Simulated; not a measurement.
This MgCdSeS2 structure is the end of a relaxation. The cell was found from a structure generator's guess, not taken from experiment.

All numbers below come from DFT PBE, scalar-relativistic, plane waves, PAW. Cutoff 420 eV, Γ-centred mesh, Gaussian smearing, no spin polarisation.

```yaml
crystal:
  lattice:
    - [4.83693, -6.57935, 0.00000]
    - [4.83693, 6.57935, 0.00000]
    - [0.00000, 0.00000, 4.59312]
  atoms:
    - { symbol: Mg, position: [0.00000, 0.00000, 0.00000] }
    - { symbol: Cd, position: [0.50000, 0.50000, 0.00000] }
    - { symbol: Se, position: [0.50000, 0.50000, 0.50000] }
    - { symbol: S, position: [0.88387, 0.88387, 0.50000] }
    - { symbol: S, position: [0.11613, 0.11613, 0.50000] }
```

Energies over the elements count from the elements' standard structures at the same level, with no fitted energy shifts.

Q: What space group does it have?

A: Cmmm (No. 65). Conventional cell: a = 9.674 Å, b = 13.159 Å, c = 4.593 Å. Mg is surrounded by 4 S at 2.56 Å; around Cd lie 2 Se at 2.30 Å; around Se lie 2 Cd at 2.30 Å; around S lie 1 S at 2.25 Å and 2 Mg at 2.56 Å.

Q: What is its formation energy per atom?

A: −0.002 eV/atom. The formation energy is too near zero to say whether this cell lies below the elements.

Q: Is it a metal?

A: No, the gap on the 6×6×8 mesh is 0.13 eV.

The last run used a 6×6×8 mesh (in the run's order of axes) for its 5-atom cell and Gaussian smearing of 0.01 eV. No dispersion correction is applied, so the spacing and binding between layers, chains or molecules are poorly described. Kohn–Sham gaps at this level usually fall short of measured ones. The reference forms of S and Se are held partly by dispersion forces, which this level lacks. Small gaps are read on the mesh alone, and bands can cross between its points. A structure relaxed within its symmetry needn't be a true minimum. Another cell of MgCdSeS2 relaxed alike, in P4/nmm, lies 0.66 eV/atom lower, so this cell isn't the stable form at this level.

Wall-clock times, where recorded: PBE single point (5 atoms), 2.2 s; PBE cell relaxation (4 runs, 5 to 10 atoms), 22 s to 9.1 min each. They ran on one thread of AMD EPYC 9R45 (Zen 5). Launch command: `dft run input.yaml --threads 1 --pin off --max-ram 2560MiB --backend cpu --events-out ev --progress --plain --runs-dir out`. Each time covers all that its run computed. The hosts were shared, and the program was a development build.
